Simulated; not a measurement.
Level of theory: DFT PBE, scalar-relativistic, plane waves, PAW. Settings: cutoff 420 eV, Γ-centred meshes spaced at most about 0.3 Å⁻¹ (2π included), Gaussian smearing. No spin polarisation in the final relaxations.

These are static total energies at zero pressure. All come from trial cells, and lower structures may exist.

Task: Which of these relaxed structures of Sc3AlN4 is the lowest in energy?
A.

```xyz
8
Lattice="3.3668 0.0000 0.0000 0.0000 3.3668 0.0000 0.0000 0.0000 9.5642" Properties=species:S:1:pos:R:3 pbc="T T T"
Sc    0.0000    0.0000    7.0443
Sc    1.6834    1.6834    0.0000
Sc    0.0000    0.0000    2.5200
Al    1.6834    1.6834    4.7821
N     1.6834    0.0000    8.3015
N     0.0000    1.6834    1.2627
N     1.6834    0.0000    3.7730
N     0.0000    1.6834    5.7912
```

B.

```xyz
8
Lattice="3.1125 -4.4392 0.0000 3.1125 4.4392 0.0000 0.0000 0.0000 3.1230" Properties=species:S:1:pos:R:3 pbc="T T T"
Sc    1.5563    2.2196    1.5615
Sc    1.5563   -2.2196    1.5615
Sc    3.1125    0.0000    0.0000
Al    0.0000    0.0000    0.0000
N     3.1125   -2.2461    0.0000
N     4.7522    0.0000    1.5615
N     1.4728    0.0000    1.5615
N     3.1125    2.2461    0.0000
```

C.

```xyz
8
Lattice="4.4304 0.0000 0.0000 0.0000 4.4304 0.0000 0.0000 0.0000 4.4304" Properties=species:S:1:pos:R:3 pbc="T T T"
Sc    0.0000    0.0000    2.2152
Sc    2.2152    0.0000    0.0000
Sc    0.0000    2.2152    0.0000
Al    2.2152    2.2152    2.2152
N     2.2152    2.2152    0.0000
N     0.0000    2.2152    2.2152
N     2.2152    0.0000    2.2152
N     0.0000    0.0000    0.0000
```

D.

```xyz
8
Lattice="-2.2241 2.2241 4.3830 2.2241 -2.2241 4.3830 2.2241 2.2241 -4.3830" Properties=species:S:1:pos:R:3 pbc="T T T"
Sc    0.0000    2.2241    2.1915
Sc    2.2241    0.0000    2.1915
Sc    0.0000    0.0000    4.3830
Al    0.0000    0.0000    0.0000
N     0.0000    2.2241    0.0000
N     2.2241    0.0000    0.0000
N     0.0000    0.0000    2.1004
N     0.0000    0.0000    6.6655
```

Result: B. It has Sc and Al ordered on rock salt sites, space group Cmmm (No. 65); the next, D, with Sc and Al ordered on rock salt sites, space group I4/mmm (No. 139), lies 18 meV/atom higher. Counting N atoms around Al and Sc (those within 1.25 times the shortest such distance or 1.15 times the sum of covalent radii), the lowest and the next both have Sc 6, Al 6.

Cells relaxed within their symmetry can be saddle points. Some candidate types were left out of the draw beforehand, so a known form may be missing.

Cost: 4 of the runs behind this (PBE cell relaxation; inputs of 8 atoms) needed 31 s to 1.8 min of wall time each, on one thread of Intel Xeon at 2.7 GHz. Launch command: `dft run input.yaml --threads 1 --pin off --max-ram 2560MiB --backend cpu --events-out ev --progress --plain --runs-dir out`. The hosts were shared, and the program was a development build.
